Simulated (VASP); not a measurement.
# MgF2 in VASP: relaxing the cell with several functionals

Cell and atoms of MgF2 in the fluorite structure are relaxed with PBE, PBEsol and LDA. The results are then set beside those of the unnamed code from the same starts. This is a trial cell built on a prototype, not taken from a measured structure, and it needn't be the compound's ground state.

Program: VASP 6.6.1. PAW datasets, plane waves, zero pressure. Note: simulated data, non-magnetic, for a generated structure that need not be the stable one.

### 1 Starting point

The symmetry is Fm-3m (No. 225, cubic); a = 4.449 Å in the conventional setting, 7.34 Å³ an atom. Near Mg stand 8 F at 1.93 Å; near F stand 4 Mg at 1.93 Å.

The structure in full:

Space group Fm-3m (No. 225). a = 4.449 Å, b = 4.449 Å, c = 4.449 Å, α = 90.00°, β = 90.00°, γ = 90.00°
```csv
atom,site,symmetry,x,y,z
Mg,4a,m-3m,0.0000,0.0000,0.0000
F,8c,-43m,0.2500,0.7500,0.7500
```

### 2 Relaxation with PBE

INCAR

```
ENCUT = 600.000000
SIGMA = 0.020000
EDIFF = 1.00e-07
EDIFFG = -5.00e-03
GGA = PE
PREC = Accurate
IBRION = 2
ISIF = 3
ISMEAR = -1
NBANDS = 15
NELM = 120
NSW = 40
LASPH = .TRUE.
LCHARG = .FALSE.
LWAVE = .FALSE.
LREAL = .FALSE.
```

KPOINTS

```
KPOINTS created by Atomic Simulation Environment
0
Gamma
10 10 10
0 0 0
```

POSCAR

```
Mg F
 1.0000000000000000
     0.0000000000000000    2.2245811400000002    2.2245811400000002
     2.2245811400000002    0.0000000000000000    2.2245811400000002
     2.2245811400000002    2.2245811400000002    0.0000000000000000
 Mg  F
   1   2
Cartesian
  0.0000000000000000  0.0000000000000000  0.0000000000000000
  1.1122905700000001  1.1122905700000001  1.1122905700000001
  3.3368717100000005  3.3368717100000005  3.3368717100000005
```

The run uses the recommended PBE PAW datasets (16 valence electrons a neutral cell).

Command:

```sh
$ mpirun -np 1 vasp_std
```

The first run moved the cell so far that it was started again from its end, on a fresh basis. The second run's POSCAR:

```
Mg F
 1.0000000000000000
     0.0000000000000000    2.4860585993480639    2.4860585993480644
     2.4860585993480639   -0.0000000000000000    2.4860585993480644
     2.4860585993480639    2.4860585993480639    0.0000000000000000
 Mg  F
   1   2
Cartesian
  0.0000000000000000  0.0000000000000000  0.0000000000000000
  1.2430292996740320  1.2430292996740320  1.2430292996740322
  3.7290878990220953  3.7290878990220961  3.7290878990220966
```

The files below are the second run's.

Printed to the terminal (iteration lines stand in OSZICAR):

```text
POSCAR found type information on POSCAR MgF
 POSCAR found :  2 types and       3 ions
 LDA part: xc-table for (Slater+PW92), standard interpolation
 POSCAR, INCAR and KPOINTS ok, starting setup
 FFT: planning ... GRIDC
 FFT: planning ... GRID_SOFT
 FFT: planning ... GRID
 WAVECAR not read
 WARNING: random wavefunctions but no delay for mixing, default for NELMDL
 entering main loop
 curvature:   0.00 expect dE= 0.000E+00 dE for cont linesearch  0.000E+00
 search vector abs. value=  0.724E-03
 bond charge predicted
 reached required accuracy - stopping structural energy minimisation
```

OSZICAR:

```text
N       E                     dE             d eps       ncg     rms          rms(c)
DAV:   1     0.700724023187E+02    0.70072E+02   -0.98241E+03  1522   0.113E+03
DAV:   2    -0.141300776346E+02   -0.84202E+02   -0.78121E+02  1789   0.243E+02
DAV:   3    -0.166550975658E+02   -0.25250E+01   -0.25214E+01  1718   0.390E+01
DAV:   4    -0.166642458051E+02   -0.91482E-02   -0.91481E-02  1739   0.271E+00
DAV:   5    -0.166642852207E+02   -0.39416E-04   -0.39415E-04  1767   0.172E-01    0.707E+00
DAV:   6    -0.152946104128E+02    0.13697E+01   -0.31911E+00  1704   0.169E+01    0.206E+00
DAV:   7    -0.152848036771E+02    0.98067E-02   -0.51264E-02  1529   0.180E+00    0.134E+00
DAV:   8    -0.152894729568E+02   -0.46693E-02   -0.30763E-02  1571   0.205E+00    0.201E-01
DAV:   9    -0.152895499923E+02   -0.77035E-04   -0.18622E-03  1781   0.403E-01    0.708E-02
DAV:  10    -0.152898300436E+02   -0.28005E-03   -0.27102E-04  1620   0.151E-01    0.172E-02
DAV:  11    -0.152898315142E+02   -0.14706E-05   -0.12667E-05  1697   0.340E-02    0.362E-03
DAV:  12    -0.152898321541E+02   -0.63987E-06   -0.12740E-06  1606   0.938E-03    0.974E-04
DAV:  13    -0.152898321250E+02    0.29038E-07   -0.18440E-07  1611   0.413E-03
   1 F= -.15289832E+02 E0= -.15289832E+02  d E =-.152898E+02
       N       E                     dE             d eps       ncg     rms          rms(c)
DAV:   1    -0.152959675940E+02   -0.61354E-02   -0.82299E-02  1480   0.291E+00    0.619E-01
DAV:   2    -0.152902756464E+02    0.56919E-02   -0.15464E-02  1578   0.120E+00    0.808E-02
DAV:   3    -0.152902090388E+02    0.66608E-04   -0.24804E-04  1438   0.137E-01    0.384E-02
DAV:   4    -0.152901740499E+02    0.34989E-04   -0.27314E-05  1746   0.588E-02    0.796E-03
DAV:   5    -0.152901733714E+02    0.67850E-06   -0.16739E-06  1529   0.108E-02    0.148E-03
DAV:   6    -0.152901729320E+02    0.43949E-06   -0.50204E-08  1286   0.227E-03    0.356E-04
DAV:   7    -0.152901729505E+02   -0.18590E-07   -0.50588E-09   782   0.705E-04
   2 F= -.15290173E+02 E0= -.15290173E+02  d E =-.340826E-03
```

From OUTCAR:

```text
k-points           NKPTS =     47   k-points in BZ     NKDIM =     47   number of bands    NBANDS=     15

   NELECT =      16.0000    total number of electrons

   dimension x,y,z NGX =    28 NGY =   28 NGZ =   28
   dimension x,y,z NGXF=    56 NGYF=   56 NGZF=   56

  energy-cutoff  :      600.00
  volume of cell :       30.91
      direct lattice vectors                 reciprocal lattice vectors
    -0.000000000  2.490955344  2.490955344    -0.200726200  0.200726200  0.200726200
     2.490955344  0.000000000  2.490955344     0.200726200 -0.200726200  0.200726200
     2.490955344  2.490955344  0.000000000     0.200726200  0.200726200 -0.200726200

 k-points in reciprocal lattice and weights: KPOINTS created by Atomic Simulation Env
   0.00000000  0.00000000  0.00000000       0.001
   0.10000000  0.00000000  0.00000000       0.008
   0.20000000  0.00000000  0.00000000       0.008
   0.30000000  0.00000000  0.00000000       0.008
   0.40000000  0.00000000  0.00000000       0.008
   0.50000000  0.00000000  0.00000000       0.004
   0.10000000  0.10000000  0.00000000       0.006
   0.20000000  0.10000000  0.00000000       0.024
[... 39 more k-points ...]

 E-fermi :   0.3775

 k-point     1 :       0.0000    0.0000    0.0000
  band No.  band energies     occupation
      1     -21.3216      2.00000
      2     -19.5023      2.00000
      3      -2.6446      2.00000
      4      -2.6446      2.00000
      5      -2.6446      2.00000
      6      -0.6876      2.00000
      7      -0.6876      2.00000
      8      -0.6876      2.00000
      9       6.1701      0.00000
     10      14.7425      0.00000
     11      14.7425      0.00000
     12      14.7425      0.00000
     13      18.3330      0.00000
     14      18.3330      0.00000
     15      21.2289      0.00000

 k-point     2 :       0.1000    0.0000    0.0000
  band No.  band energies     occupation
      1     -21.2728      2.00000
      2     -19.5444      2.00000
      3      -2.6465      2.00000
      4      -2.6145      2.00000
      5      -2.6145      2.00000
      6      -0.8817      2.00000
      7      -0.7584      2.00000
      8      -0.7584      2.00000
      9       6.5244      0.00000
     10      14.3968      0.00000
     11      14.9069      0.00000
     12      14.9069      0.00000
     13      18.3483      0.00000
     14      18.3483      0.00000
     15      21.8013      0.00000

 k-point     3 :       0.2000    0.0000    0.0000
  band No.  band energies     occupation
      1     -21.1326      2.00000
      2     -19.6661      2.00000
      3      -2.6507      2.00000
      4      -2.5219      2.00000
      5      -2.5219      2.00000
      6      -1.3356      2.00000
      7      -0.9547      2.00000
      8      -0.9547      2.00000
      9       7.4454      0.00000
     10      13.6856      0.00000
     11      15.3760      0.00000
     12      15.3760      0.00000
     13      18.3675      0.00000
     14      18.3675      0.00000
     15      22.4554      0.00000

 k-point     4 :       0.3000    0.0000    0.0000
  band No.  band energies     occupation
      1     -20.9186      2.00000
      2     -19.8562      2.00000
      3      -2.6514      2.00000
      4      -2.3654      2.00000
      5      -2.3654      2.00000
      6      -1.8299      2.00000
      7      -1.2370      2.00000
      8      -1.2370      2.00000
      9       8.6689      0.00000
     10      12.9401      0.00000
     11      16.0704      0.00000
     12      16.0704      0.00000
     13      18.3221      0.00000
     14      18.3221      0.00000
     15      22.0833      0.00000

[... the tables of k-points 5 to 47 left out ...]

  Total       -0.0028678     -0.0028678     -0.0028678      0.0000000     -0.0000000      0.0000000
  in kB       -0.1486365     -0.1486365     -0.1486365      0.0000000     -0.0000000      0.0000000
  external PRESSURE =      -0.1486365 kB  Pullay stress =       0.0000000 kB

 POSITION                                       TOTAL-FORCE (eV/Angst)
 -----------------------------------------------------------------------------------
      2.49096      0.00000      2.49096        -0.000000      0.000000     -0.000000
      1.24548      1.24548      1.24548        -0.000000     -0.000000     -0.000000
      3.73643      3.73643      3.73643         0.000000      0.000000      0.000000
 -----------------------------------------------------------------------------------
    total drift:                                0.000000      0.000000      0.000000

  FREE ENERGIE OF THE ION-ELECTRON SYSTEM (eV)
  ---------------------------------------------------
  free  energy   TOTEN  =       -15.2901729505 eV

  energy  without entropy=      -15.2901729505  energy(sigma->0) =      -15.29017295
```

CONTCAR

```
Mg F
   1.00000000000000
    -0.0000000000000000    2.4909553436604051    2.4909553436604055
     2.4909553436604051    0.0000000000000000    2.4909553436604055
     2.4909553436604051    2.4909553436604051    0.0000000000000000
  Mg              F
     1     2
Direct
     0.0000000000000000    1.0000000000000000    0.0000000000000000
     0.2500000000000000    0.2500000000000000    0.2500000000000000
     0.7500000000000000    0.7500000000000000    0.7500000000000000

  0.00000000E+00  0.00000000E+00  0.00000000E+00
  0.00000000E+00  0.00000000E+00  0.00000000E+00
  0.00000000E+00  0.00000000E+00  0.00000000E+00
```

Hardware: 1 MPI rank of Intel Xeon Platinum 8488C, shared host.

Ionic steps:

```tsv
step	energy change (meV/atom)	largest force (eV/Å)	pressure (GPa)	volume (Å³/atom)
1	0.0	0.0000	0.64	10.243
2	-0.1	0.0000	-0.01	10.304
```

|  | before | after | change |
| --- | --- | --- | --- |
| a (Å) | 4.449 | 4.982 | +11.97 % |
| volume (Å³/atom) | 7.339 | 10.304 | +40.40 % |
| shortest distance (Å) | 1.927 | 2.157 | +11.97 % |
| space group | Fm-3m | Fm-3m | same |

### 3 Relaxing with PBEsol

This run has another start. The cell comes from an earlier relaxation with PBE in another program.

Edit INCAR of step 2 so:

```diff
@@ -4,3 +4,3 @@
 EDIFFG = -5.00e-03
-GGA = PE
+GGA = PS
 PREC = Accurate
```

KPOINTS

```
KPOINTS created by Atomic Simulation Environment
0
Gamma
8 8 8
0 0 0
```

POSCAR

```
Mg F
 1.0000000000000000
    -0.0000000000000000    2.4992912633663296    2.4992912633663296
     2.4992912633663296   -0.0000000000000000    2.4992912633663296
     2.4992912633663296    2.4992912633663296   -0.0000000000000000
 Mg  F
   1   2
Cartesian
 -0.0000000000000000  0.0000000000000000 -0.0000000000000000
  1.2496456316831648  1.2496456316831648  1.2496456316831648
  3.7489368950494950  3.7489368950494950  3.7489368950494950
```

Command:

```sh
$ mpirun -np 1 vasp_std
```

The first run moved the cell so far that it was started again from its end, on a fresh basis. The second run's POSCAR:

```
Mg F
 1.0000000000000000
     0.0000000000000000    2.4604301870672085    2.4604301870672085
     2.4604301870672085   -0.0000000000000000    2.4604301870672085
     2.4604301870672085    2.4604301870672085    0.0000000000000000
 Mg  F
   1   2
Cartesian
  0.0000000000000000  0.0000000000000000  0.0000000000000000
  1.2302150935336043  1.2302150935336043  1.2302150935336043
  3.6906452806008128  3.6906452806008128  3.6906452806008128
```

The files below are the second run's.

Printed to the terminal (iteration lines stand in OSZICAR):

```text
POSCAR found type information on POSCAR MgF
 POSCAR found :  2 types and       3 ions
 -----------------------------------------------------------------------------
|                                                                             |
|                                                                             |
|     You enforced a specific xc type in the INCAR file but a different       |
|     I HOPE YOU KNOW WHAT YOU ARE DOING!                                     |
|                                                                             |
 -----------------------------------------------------------------------------

 LDA part: xc-table for (Slater+PW92), standard interpolation
 POSCAR, INCAR and KPOINTS ok, starting setup
 FFT: planning ... GRIDC
 FFT: planning ... GRID_SOFT
 FFT: planning ... GRID
 WAVECAR not read
 WARNING: random wavefunctions but no delay for mixing, default for NELMDL
 entering main loop
 curvature:   0.00 expect dE= 0.000E+00 dE for cont linesearch  0.000E+00
 search vector abs. value=  0.128E-04
 bond charge predicted
 reached required accuracy - stopping structural energy minimisation
```

OSZICAR:

```text
N       E                     dE             d eps       ncg     rms          rms(c)
DAV:   1     0.692568828270E+02    0.69257E+02   -0.98257E+03   958   0.113E+03
DAV:   2    -0.143482493187E+02   -0.83605E+02   -0.78465E+02  1115   0.240E+02
DAV:   3    -0.170249800430E+02   -0.26767E+01   -0.26732E+01  1038   0.401E+01
DAV:   4    -0.170343177841E+02   -0.93377E-02   -0.93376E-02  1080   0.274E+00
DAV:   5    -0.170343570282E+02   -0.39244E-04   -0.39244E-04  1073   0.171E-01    0.632E+00
DAV:   6    -0.159133551438E+02    0.11210E+01   -0.24916E+00  1031   0.151E+01    0.201E+00
DAV:   7    -0.158948185344E+02    0.18537E-01   -0.39222E-02   940   0.164E+00    0.128E+00
DAV:   8    -0.158929628491E+02    0.18557E-02   -0.22759E-02   933   0.183E+00    0.184E-01
DAV:   9    -0.158930036078E+02   -0.40759E-04   -0.16388E-03  1101   0.384E-01    0.698E-02
DAV:  10    -0.158931707789E+02   -0.16717E-03   -0.21089E-04  1003   0.144E-01    0.117E-02
DAV:  11    -0.158931729320E+02   -0.21532E-05   -0.82930E-06  1017   0.254E-02    0.290E-03
DAV:  12    -0.158931731776E+02   -0.24557E-06   -0.69557E-07  1003   0.667E-03    0.736E-04
DAV:  13    -0.158931731478E+02    0.29838E-07   -0.15564E-07   889   0.389E-03
   1 F= -.15893173E+02 E0= -.15893173E+02  d E =-.158932E+02
       N       E                     dE             d eps       ncg     rms          rms(c)
DAV:   1    -0.158932778925E+02   -0.10471E-03   -0.14282E-03   919   0.386E-01    0.820E-02
DAV:   2    -0.158931776772E+02    0.10022E-03   -0.26664E-04   961   0.159E-01    0.109E-02
DAV:   3    -0.158931766923E+02    0.98490E-06   -0.45914E-06   898   0.187E-02    0.505E-03
DAV:   4    -0.158931760175E+02    0.67483E-06   -0.46171E-07  1080   0.751E-03    0.106E-03
DAV:   5    -0.158931759560E+02    0.61469E-07   -0.27132E-08   470   0.140E-03
   2 F= -.15893176E+02 E0= -.15893176E+02  d E =-.280825E-05
```

From OUTCAR:

```text
k-points           NKPTS =     29   k-points in BZ     NKDIM =     29   number of bands    NBANDS=     15

   NELECT =      16.0000    total number of electrons

   dimension x,y,z NGX =    28 NGY =   28 NGZ =   28
   dimension x,y,z NGXF=    56 NGYF=   56 NGZF=   56

  energy-cutoff  :      600.00
  volume of cell :       29.81
      direct lattice vectors                 reciprocal lattice vectors
     0.000000000  2.461074033  2.461074033    -0.203163332  0.203163332  0.203163332
     2.461074033  0.000000000  2.461074033     0.203163332 -0.203163332  0.203163332
     2.461074033  2.461074033 -0.000000000     0.203163332  0.203163332 -0.203163332

 k-points in reciprocal lattice and weights: KPOINTS created by Atomic Simulation Env
   0.00000000  0.00000000  0.00000000       0.002
   0.12500000  0.00000000  0.00000000       0.016
   0.25000000  0.00000000  0.00000000       0.016
   0.37500000  0.00000000  0.00000000       0.016
   0.50000000  0.00000000  0.00000000       0.008
   0.12500000  0.12500000  0.00000000       0.012
   0.25000000  0.12500000  0.00000000       0.047
   0.37500000  0.12500000  0.00000000       0.047
[... 21 more k-points ...]

 E-fermi :   0.5481

 k-point     1 :       0.0000    0.0000    0.0000
  band No.  band energies     occupation
      1     -21.2573      2.00000
      2     -19.2405      2.00000
      3      -2.6479      2.00000
      4      -2.6479      2.00000
      5      -2.6479      2.00000
      6      -0.5577      2.00000
      7      -0.5577      2.00000
      8      -0.5577      2.00000
      9       6.4106      0.00000
     10      14.9313      0.00000
     11      14.9313      0.00000
     12      14.9313      0.00000
     13      18.4450      0.00000
     14      18.4450      0.00000
     15      21.6241      0.00000

 k-point     2 :       0.1250    0.0000    0.0000
  band No.  band energies     occupation
      1     -21.1737      2.00000
      2     -19.3134      2.00000
      3      -2.6484      2.00000
      4      -2.5973      2.00000
      5      -2.5973      2.00000
      6      -0.8670      2.00000
      7      -0.6756      2.00000
      8      -0.6756      2.00000
      9       6.9673      0.00000
     10      14.4353      0.00000
     11      15.1971      0.00000
     12      15.1971      0.00000
     13      18.4946      0.00000
     14      18.4946      0.00000
     15      22.4627      0.00000

 k-point     3 :       0.2500    0.0000    0.0000
  band No.  band energies     occupation
      1     -20.9392      2.00000
      2     -19.5206      2.00000
      3      -2.6482      2.00000
      4      -2.4432      2.00000
      5      -2.4432      2.00000
      6      -1.5114      2.00000
      7      -0.9891      2.00000
      8      -0.9891      2.00000
      9       8.3168      0.00000
     10      13.5472      0.00000
     11      15.9350      0.00000
     12      15.9350      0.00000
     13      18.5585      0.00000
     14      18.5585      0.00000
     15      22.8112      0.00000

 k-point     4 :       0.3750    0.0000    0.0000
  band No.  band energies     occupation
      1     -20.5981      2.00000
      2     -19.8326      2.00000
      3      -2.6216      2.00000
      4      -2.1830      2.00000
      5      -2.1830      2.00000
      6      -2.0948      2.00000
      7      -1.4041      2.00000
      8      -1.4041      2.00000
      9       9.9374      0.00000
     10      12.6511      0.00000
     11      16.9389      0.00000
     12      16.9389      0.00000
     13      18.4377      0.00000
     14      18.4377      0.00000
     15      22.2455      0.00000

[... the tables of k-points 5 to 29 left out ...]

  Total       -0.0045920     -0.0045920     -0.0045920      0.0000000      0.0000000      0.0000000
  in kB       -0.2467805     -0.2467805     -0.2467805      0.0000000      0.0000000      0.0000000
  external PRESSURE =      -0.2467805 kB  Pullay stress =       0.0000000 kB

 POSITION                                       TOTAL-FORCE (eV/Angst)
 -----------------------------------------------------------------------------------
      2.46107      4.92215      2.46107        -0.000000     -0.000000     -0.000000
      1.23054      1.23054      1.23054        -0.000000     -0.000000      0.000000
      3.69161      3.69161      3.69161         0.000000      0.000000     -0.000000
 -----------------------------------------------------------------------------------
    total drift:                                0.000000     -0.000000      0.000000

  FREE ENERGIE OF THE ION-ELECTRON SYSTEM (eV)
  ---------------------------------------------------
  free  energy   TOTEN  =       -15.8931759560 eV

  energy  without entropy=      -15.8931759560  energy(sigma->0) =      -15.89317596
```

CONTCAR

```
Mg F
   1.00000000000000
     0.0000000000000000    2.4610740329926690    2.4610740329926690
     2.4610740329926690    0.0000000000000000    2.4610740329926690
     2.4610740329926690    2.4610740329926690   -0.0000000000000000
  Mg              F
     1     2
Direct
     1.0000000000000000    0.0000000000000000    1.0000000000000000
     0.2500000000000000    0.2500000000000000    0.2500000000000000
     0.7500000000000000    0.7500000000000000    0.7500000000000000

  0.00000000E+00  0.00000000E+00  0.00000000E+00
  0.00000000E+00  0.00000000E+00  0.00000000E+00
  0.00000000E+00  0.00000000E+00  0.00000000E+00
```

Hardware: 1 MPI rank of Intel Xeon Platinum 8488C, shared host.

Step by step:

```tsv
step	energy change (meV/atom)	largest force (eV/Å)	pressure (GPa)	volume (Å³/atom)
1	0.0	0.0000	0.09	9.930
2	0.0	0.0000	-0.02	9.938
```

|  | before | after | change |
| --- | --- | --- | --- |
| a (Å) | 4.999 | 4.922 | -1.53 % |
| volume (Å³/atom) | 10.408 | 9.938 | -4.52 % |
| shortest distance (Å) | 2.164 | 2.131 | -1.53 % |
| space group | Fm-3m | Fm-3m | same |

[end of part 1 of 2]

Wall times with 3 atoms in the input: PBEsol relaxation, 24 s; LDA relaxation, 26 s; PBE relaxation, 43 s. They ran on one MPI rank of Intel Xeon Platinum 8488C. The times give a sense of scale, and aren't a controlled comparison. The machines were shared, so the times are rough.
